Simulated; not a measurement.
Theory: DFT PBE, scalar-relativistic, plane waves, PAW. All cells share a 420 eV cutoff and Γ-centred k meshes spaced at most about 0.3 Å⁻¹ (about 0.25 or finer for metals, 2π included). No spin polarisation in the final relaxations.

These are static total energies at zero pressure.

Two forms of Ga2N were relaxed alike.

A.

```xyz
3
Lattice="0.0000 2.8511 2.8511 2.8511 0.0000 2.8511 2.8511 2.8511 0.0000" Properties=species:S:1:pos:R:3 pbc="T T T"
Ga    1.4255    1.4255    1.4255
Ga    4.2766    4.2766    4.2766
N     2.8511    2.8511    2.8511
```

B.

```xyz
3
Lattice="0.0000 2.8804 2.8804 2.8804 0.0000 2.8804 2.8804 2.8804 0.0000" Properties=species:S:1:pos:R:3 pbc="T T T"
Ga    2.8804    2.8804    2.8804
Ga    4.3205    4.3205    4.3205
N     0.0000    0.0000    0.0000
```

Problem. Which arrangement of the elements on these sites is preferred, and by what margin?

Solution. A is lower, by 255 meV/atom. The two share one framework of sites and differ in which element sits where. A has the anti-fluorite type, space group Fm-3m (No. 225), 15.4 Å³/atom and no gap on its mesh; B has space group F-43m (No. 216), 15.9 Å³/atom and no gap. Counting N atoms around Ga (those within 1.25 times the shortest such distance or 1.15 times the sum of covalent radii; the shortest distance is added where it is long for a bond; a slash parts the counts of unlike sites), A has Ga 4 from 2.5 Å and B has Ga 4 from 2.5 Å/6 from 2.9 Å. The denser one is the lower, and pressure would at first widen the difference. Even the lower one lies +0.80 eV/atom against the reference forms of the elements (uncorrected), so neither is stable at this level. Both come from invented guesses. A third cell relaxed alike, in P-3m1, lies 0.67 eV/atom below the lower of the two.

In Fm-3m, F-43m an odd number of electrons in the primitive cell allows no gap without spin; a larger cell or a magnetic state could open one. Cells relaxed within their symmetry can be saddle points.

Timing: 3 of the runs behind this (PBE cell relaxation; inputs of 3 atoms) took 27 to 51 s of wall time each, on one thread of Arm Neoverse V1. Launch command: `dft run input.yaml --threads 1 --pin off --max-ram 2560MiB --backend cpu --events-out ev --progress --plain --runs-dir out`. The hosts were shared, and the program was a development build.
